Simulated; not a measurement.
Method: DFT PBE, scalar-relativistic, plane waves, PAW, and for the lanthanide a 4f-in-core norm-conserving potential. Several structures of Dy₃I₂ were relaxed, and the powder pattern of one of them was computed from 10° to 70° in 2θ (λ = 1.5406 Å; lines under 1 % are left out).

Cu Kα1 powder pattern (kinematic, no thermal factors).
```csv
2θ (°),relative intensity
15.60,25
22.13,8
27.20,84
31.50,100
35.34,14
38.84,3
45.15,74
48.06,8
50.84,1
53.51,40
56.09,26
58.60,3
61.04,2
65.77,12
68.06,4
```

Question: Which structure gives it?
A.

```cif
data_structure
_symmetry_space_group_name_H-M 'R32:H'
_symmetry_Int_Tables_number 155
_cell_length_a 6.3682
_cell_length_b 6.3682
_cell_length_c 14.0217
_cell_angle_alpha 90.000
_cell_angle_beta 90.000
_cell_angle_gamma 120.000
_cell_volume 492.45
loop_
_atom_site_label
_atom_site_type_symbol
_atom_site_symmetry_multiplicity
_atom_site_Wyckoff_symbol
_atom_site_fract_x
_atom_site_fract_y
_atom_site_fract_z
_atom_site_occupancy
Dy1 Dy 9 e 0.33333 0.32238 0.16667 1
I1 I 6 c 0.33333 0.66667 0.00290 1
```

B.

```cif
data_structure
_symmetry_space_group_name_H-M 'P4/mmm'
_symmetry_Int_Tables_number 123
_cell_length_a 4.1525
_cell_length_b 4.1525
_cell_length_c 10.0143
_cell_angle_alpha 90.000
_cell_angle_beta 90.000
_cell_angle_gamma 90.000
_cell_volume 172.68
loop_
_atom_site_label
_atom_site_type_symbol
_atom_site_symmetry_multiplicity
_atom_site_Wyckoff_symbol
_atom_site_fract_x
_atom_site_fract_y
_atom_site_fract_z
_atom_site_occupancy
Dy1 Dy 2 h 0.50000 0.50000 0.66783 1
Dy2 Dy 1 c 0.50000 0.50000 0.00000 1
I1 I 1 b 0.00000 0.00000 0.50000 1
I2 I 1 a 0.00000 0.00000 0.00000 1
```

C.

```cif
data_structure
_symmetry_space_group_name_H-M 'Pm-3m'
_symmetry_Int_Tables_number 221
_cell_length_a 5.6750
_cell_length_b 5.6750
_cell_length_c 5.6750
_cell_angle_alpha 90.000
_cell_angle_beta 90.000
_cell_angle_gamma 90.000
_cell_volume 182.77
loop_
_atom_site_label
_atom_site_type_symbol
_atom_site_symmetry_multiplicity
_atom_site_Wyckoff_symbol
_atom_site_fract_x
_atom_site_fract_y
_atom_site_fract_z
_atom_site_occupancy
Dy1 Dy 3 d 0.50000 0.00000 0.00000 1
I1 I 1 b 0.50000 0.50000 0.50000 1
I2 I 1 a 0.00000 0.00000 0.00000 1
```

Answer: C. Its strongest line, at 2θ = 31.50°, has d = λ/(2 sin θ) = 2.838 Å and is the (2 0 0) reflection of the conventional Pm-3m cell with a = 5.675 Å. The others have their strongest lines at 34.0° (A); 30.4° (B).

The cells needn't be stable.

The lanthanide is trivalent by construction, without f bands, f moments or other valences.
